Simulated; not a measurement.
SrTe in the CsCl-type structure

The computed numbers are results of PBEsol, scalar-relativistic (no spin polarisation) in a plane-wave PAW code at 420 eV, 8×8×8 k-mesh, Gaussian smearing of 0.05 eV; PAW files: the program's generated set soft_2.

```cif
data_structure
_symmetry_space_group_name_H-M 'Pm-3m'
_symmetry_Int_Tables_number 221
_cell_length_a 4.0148
_cell_length_b 4.0148
_cell_length_c 4.0148
_cell_angle_alpha 90.000
_cell_angle_beta 90.000
_cell_angle_gamma 90.000
_cell_volume 64.71
loop_
_atom_site_label
_atom_site_type_symbol
_atom_site_symmetry_multiplicity
_atom_site_Wyckoff_symbol
_atom_site_fract_x
_atom_site_fract_y
_atom_site_fract_z
_atom_site_occupancy
Sr1 Sr 1 a 0.00000 0.00000 0.00000 1
Te1 Te 1 b 0.50000 0.50000 0.50000 1
```

This is a trial structure: the heavier alkaline earths' oxides and chalcogenides take the rock-salt structure.

The cell above was scaled in volume, its shape and atoms being fixed by the lattice's symmetry. Energies are counted from the cell above.

Cell and atoms are those of this level's equilibrium.

```json
{"V (Å³/atom)": "31.06", "ΔE (meV/atom)": "6.8", "P (GPa)": "1.8", "gap on the mesh (eV)": "0.23"}
{"V (Å³/atom)": "31.71", "ΔE (meV/atom)": "1.6", "P (GPa)": "0.8", "gap on the mesh (eV)": "0.27"}
{"V (Å³/atom)": "32.36", "ΔE (meV/atom)": "0.0", "P (GPa)": "0.0", "gap on the mesh (eV)": "0.31"}
{"V (Å³/atom)": "33.00", "ΔE (meV/atom)": "1.5", "P (GPa)": "-0.7", "gap on the mesh (eV)": "0.34"}
{"V (Å³/atom)": "33.65", "ΔE (meV/atom)": "6.0", "P (GPa)": "-1.4", "gap on the mesh (eV)": "0.38"}
```

Task: What do the points give for the equilibrium volume, the bulk modulus and its pressure derivative (third-order Birch–Murnaghan)?

Result: V0 = 32.36 Å³/atom, B0 = 39 GPa, B0′ = 4.3.

B0·V0 = 39.4 GPa × 32.36 Å³ = 7.96 eV/atom sets the scale: near the minimum ΔE ≈ ½ B0 V0 x², with x = V/V0 − 1, and a pressure of 0.4 GPa squeezes the volume by about 1 %. At the ends of the curve: x = −4.0 % predicts 6.4 meV/atom and the run gives 6.8; x = +4.0 % predicts 6.4 meV/atom and the run gives 6.0. The curve is steeper than the parabola on the compressed side and flatter on the expanded side: the bulk modulus rises with pressure.

Spin–orbit coupling, which matters for such heavy elements, is left out. Spin–orbit coupling shifts the heavy anion's p levels by more than this gap and may close it.

Run times: 5 of the runs behind this (PBEsol single point; inputs of 2 atoms) took 1.6 to 4.9 s of wall time each (median 1.8 s), on 4 threads (processor not recorded). The program was a development build.
